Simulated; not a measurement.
**64-atom supercell of zincblende SiGe**

Wanted: energy, pressure and frontier levels of the defect-free cell (PBEsol, HSE06 and r²SCAN).

Method: density functional theory, PAW datasets, plane waves.

**1. The starting cell**

64 atoms (32 Si, 32 Ge); a = 11.079 Å, b = 11.079 Å, c = 11.079 Å, α = 90.00°, β = 90.00°, γ = 90.00°.

Steps to follow: (2) PBEsol single point at the single k point (¼, ¼, ¼), on 1 × NVIDIA GB300 Max-Q with 8 threads of Arm Neoverse-V2; (3) HSE06 single point at the single k point (¼, ¼, ¼), on 1 × NVIDIA GB300 Max-Q with 8 threads of Arm Neoverse-V2; (4) r²SCAN single point at the single k point (¼, ¼, ¼), on 1 × NVIDIA GB300 Max-Q with 8 threads of Arm Neoverse-V2.

**2. PBEsol single point**

File in.yaml:

```yaml
crystal:
  lattice:
    - [11.079496, 0.000000, 0.000000]
    - [0.000000, 11.079496, 0.000000]
    - [0.000000, 0.000000, 11.079496]
  atoms:
    - { symbol: Si, position: [0.000000, 0.000000, 0.000000] }
    - { symbol: Si, position: [0.000000, 0.000000, 0.500000] }
    - { symbol: Si, position: [0.000000, 0.500000, 0.000000] }
    - { symbol: Si, position: [0.000000, 0.500000, 0.500000] }
    - { symbol: Si, position: [0.500000, 0.000000, 0.000000] }
    - { symbol: Si, position: [0.500000, 0.000000, 0.500000] }
    - { symbol: Si, position: [0.500000, 0.500000, 0.000000] }
    - { symbol: Si, position: [0.500000, 0.500000, 0.500000] }
    - { symbol: Si, position: [0.250000, 0.250000, 0.000000] }
    - { symbol: Si, position: [0.250000, 0.250000, 0.500000] }
    - { symbol: Si, position: [0.250000, 0.750000, 0.000000] }
    - { symbol: Si, position: [0.250000, 0.750000, 0.500000] }
    - { symbol: Si, position: [0.750000, 0.250000, 0.000000] }
    - { symbol: Si, position: [0.750000, 0.250000, 0.500000] }
    - { symbol: Si, position: [0.750000, 0.750000, 0.000000] }
    - { symbol: Si, position: [0.750000, 0.750000, 0.500000] }
    - { symbol: Si, position: [0.250000, 0.000000, 0.250000] }
    - { symbol: Si, position: [0.250000, 0.000000, 0.750000] }
    - { symbol: Si, position: [0.250000, 0.500000, 0.250000] }
    - { symbol: Si, position: [0.250000, 0.500000, 0.750000] }
    - { symbol: Si, position: [0.750000, 0.000000, 0.250000] }
    - { symbol: Si, position: [0.750000, 0.000000, 0.750000] }
    - { symbol: Si, position: [0.750000, 0.500000, 0.250000] }
    - { symbol: Si, position: [0.750000, 0.500000, 0.750000] }
    - { symbol: Si, position: [0.000000, 0.250000, 0.250000] }
    - { symbol: Si, position: [0.000000, 0.250000, 0.750000] }
    - { symbol: Si, position: [0.000000, 0.750000, 0.250000] }
    - { symbol: Si, position: [0.000000, 0.750000, 0.750000] }
    - { symbol: Si, position: [0.500000, 0.250000, 0.250000] }
    - { symbol: Si, position: [0.500000, 0.250000, 0.750000] }
    - { symbol: Si, position: [0.500000, 0.750000, 0.250000] }
    - { symbol: Si, position: [0.500000, 0.750000, 0.750000] }
    - { symbol: Ge, position: [0.125000, 0.125000, 0.125000] }
    - { symbol: Ge, position: [0.125000, 0.125000, 0.625000] }
    - { symbol: Ge, position: [0.125000, 0.625000, 0.125000] }
    - { symbol: Ge, position: [0.125000, 0.625000, 0.625000] }
    - { symbol: Ge, position: [0.625000, 0.125000, 0.125000] }
    - { symbol: Ge, position: [0.625000, 0.125000, 0.625000] }
    - { symbol: Ge, position: [0.625000, 0.625000, 0.125000] }
    - { symbol: Ge, position: [0.625000, 0.625000, 0.625000] }
    - { symbol: Ge, position: [0.375000, 0.375000, 0.125000] }
    - { symbol: Ge, position: [0.375000, 0.375000, 0.625000] }
    - { symbol: Ge, position: [0.375000, 0.875000, 0.125000] }
    - { symbol: Ge, position: [0.375000, 0.875000, 0.625000] }
    - { symbol: Ge, position: [0.875000, 0.375000, 0.125000] }
    - { symbol: Ge, position: [0.875000, 0.375000, 0.625000] }
    - { symbol: Ge, position: [0.875000, 0.875000, 0.125000] }
    - { symbol: Ge, position: [0.875000, 0.875000, 0.625000] }
    - { symbol: Ge, position: [0.375000, 0.125000, 0.375000] }
    - { symbol: Ge, position: [0.375000, 0.125000, 0.875000] }
    - { symbol: Ge, position: [0.375000, 0.625000, 0.375000] }
    - { symbol: Ge, position: [0.375000, 0.625000, 0.875000] }
    - { symbol: Ge, position: [0.875000, 0.125000, 0.375000] }
    - { symbol: Ge, position: [0.875000, 0.125000, 0.875000] }
    - { symbol: Ge, position: [0.875000, 0.625000, 0.375000] }
    - { symbol: Ge, position: [0.875000, 0.625000, 0.875000] }
    - { symbol: Ge, position: [0.125000, 0.375000, 0.375000] }
    - { symbol: Ge, position: [0.125000, 0.375000, 0.875000] }
    - { symbol: Ge, position: [0.125000, 0.875000, 0.375000] }
    - { symbol: Ge, position: [0.125000, 0.875000, 0.875000] }
    - { symbol: Ge, position: [0.625000, 0.375000, 0.375000] }
    - { symbol: Ge, position: [0.625000, 0.375000, 0.875000] }
    - { symbol: Ge, position: [0.625000, 0.875000, 0.375000] }
    - { symbol: Ge, position: [0.625000, 0.875000, 0.875000] }
  symmetry: { detect: false }
kpoints:
  mp_grid: { grid: [1, 1, 1], shift: [0.25, 0.25, 0.25] }
hamiltonian:
  xc: pbesol
scf:
  occupations: { method: fermi_dirac, width: 0.01 }
output:
  forces: true
  eigenvalues: true
  stress: true
  populations: true
  eigenstates: { kpoints: [[0.25, 0.25, 0.25]], e_range: [-6.0, 6.0], localisation: true }
```

On the command line:

```console
$ dft run in.yaml --threads 8 --pin off --max-ram 118750MiB --runs-dir r --events-out ev --progress --plain --backend cuda --devices 0,
```

Only the run's report was kept, not its log:

```
                   item            value
            plane waves            26745
               k points                1
                  bands              352
              electrons              576
         SCF iterations                8
       free energy (eV)     -155998.4480
E at zero smearing (eV)     -155998.4480
      Fermi energy (eV)            7.664
   largest force (eV/Å)  0.025 on atom 1
         pressure (GPa)            -0.01
```

Run time: 9.7 s. Hardware: 1 × NVIDIA GB300 Max-Q with 8 threads of Arm Neoverse-V2, shared host; peak host memory 2.9 GiB.

Top filled level 7.106 eV, lowest empty level 8.226 eV: 1.12 eV apart at the single k point (¼, ¼, ¼).

Frontier states and how far they spread:

```
level (eV)  spin  filling  atoms sharing it  main element  its share  largest atom
      0.00  both     2.00              64.0            Ge       0.50             –
      0.00  both     2.00              64.0            Ge       0.50             –
      1.12  both     0.00              62.4            Si       0.56             –
      1.12  both     0.00              62.6            Si       0.56             –
      1.12  both     0.00              62.7            Si       0.56             –
      1.25  both     0.00              63.5            Si       0.54             –
      1.55  both     0.00              63.0            Si       0.56             –
      1.55  both     0.00              63.0            Si       0.56             –
```

**3. Single point with HSE06**

in.yaml: that of step 2 with these lines changed.

```diff
@@ -74,3 +74,3 @@
 hamiltonian:
-  xc: pbesol
+  xc: hse06
 scf:
@@ -80,3 +80,2 @@
   eigenvalues: true
-  stress: true
   populations: true
```

On the command line:

```console
$ dft run in.yaml --threads 8 --pin off --max-ram 118750MiB --runs-dir r --events-out ev --progress --plain --backend cuda --devices 0,
```

The log of this run was not kept. Its report gave:

```csv
item,value
plane waves,26745
k points,1
bands,352
electrons,576
SCF iterations,18
outer exchange loops,2
free energy (eV),-157827.6336
E at zero smearing (eV),-157827.6336
Fermi energy (eV),7.738
largest force (eV/Å),0.035 on atom 16
```

Wall time 43 s (1 × NVIDIA GB300 Max-Q with 8 threads of Arm Neoverse-V2, shared host); peak host memory 4.4 GiB.

At the single k point (¼, ¼, ¼) the filled levels end at 6.826 eV and the empty ones begin at 8.655 eV, a spacing of 1.83 eV.

The states next to the gap (eigenstates.tsv), from the top filled level:

| level (eV) | spin | filling | atoms sharing it | main element | its share | largest atom |
| --- | --- | --- | --- | --- | --- | --- |
| 0.00 | both | 2.00 | 64.0 | Si | 0.50 | – |
| 0.00 | both | 2.00 | 64.0 | Si | 0.50 | – |
| 1.83 | both | 0.00 | 62.7 | Si | 0.56 | – |
| 1.83 | both | 0.00 | 62.8 | Si | 0.56 | – |
| 1.83 | both | 0.00 | 63.0 | Si | 0.56 | – |
| 2.07 | both | 0.00 | 63.6 | Si | 0.54 | – |
| 2.26 | both | 0.00 | 63.2 | Si | 0.56 | – |
| 2.26 | both | 0.00 | 63.2 | Si | 0.56 | – |

**4. r²SCAN single point**

in.yaml: that of step 3 with these lines changed.

```diff
@@ -74,3 +74,3 @@
 hamiltonian:
-  xc: hse06
+  xc: r2scan
 scf:
```

On the command line:

```console
$ dft run in.yaml --threads 8 --pin off --max-ram 118750MiB --runs-dir r --events-out ev --progress --plain --backend cuda --devices 0,
```

The log of this run was not kept. Its report gave:

```csv
item,value
plane waves,34505
k points,1
bands,352
electrons,576
SCF iterations,8
free energy (eV),-158142.1726
E at zero smearing (eV),-158142.1726
Fermi energy (eV),7.773
largest force (eV/Å),0.022 on atom 1
```

Run time: 12 s. Hardware: 1 × NVIDIA GB300 Max-Q with 8 threads of Arm Neoverse-V2, shared host; peak host memory 4.5 GiB.

Spacing of the frontier levels at the single k point (¼, ¼, ¼): 1.47 eV (7.040 to 8.510 eV).

The states next to the gap (eigenstates.tsv), from the top filled level:

```csv
level (eV),spin,filling,atoms sharing it,main element,its share,largest atom
0.00,both,2.00,64.0,Ge,0.51,–
0.00,both,2.00,64.0,Ge,0.51,–
1.47,both,0.00,62.5,Si,0.56,–
1.47,both,0.00,62.6,Si,0.56,–
1.47,both,0.00,62.7,Si,0.56,–
1.68,both,0.00,63.5,Si,0.54,–
1.88,both,0.00,63.1,Si,0.56,–
1.88,both,0.00,63.1,Si,0.56,–
```

**5. Results**

```
 level         time  top filled to lowest empty (eV)  energy (eV/atom)  pressure (GPa)
PBEsol  9.7 s (GPU)                             1.12        -2437.4757           -0.01
 HSE06   43 s (GPU)                             1.83        -2466.0568               -
r²SCAN   12 s (GPU)                             1.47        -2470.9714               -
```

**Reading.** At the same k points, PBEsol gives a spacing 0.71 eV smaller and r²SCAN gives a spacing 0.36 eV smaller than the 1.83 eV of HSE06. Exact exchange costs time: HSE06 ran about 4.4 times as long as PBEsol on the same kind of device. Spin–orbit coupling is left out, which matters for the band edges of the heavier elements here. With one k point the spacing samples only the states that fold onto it, so it can exceed the gap over the zone.
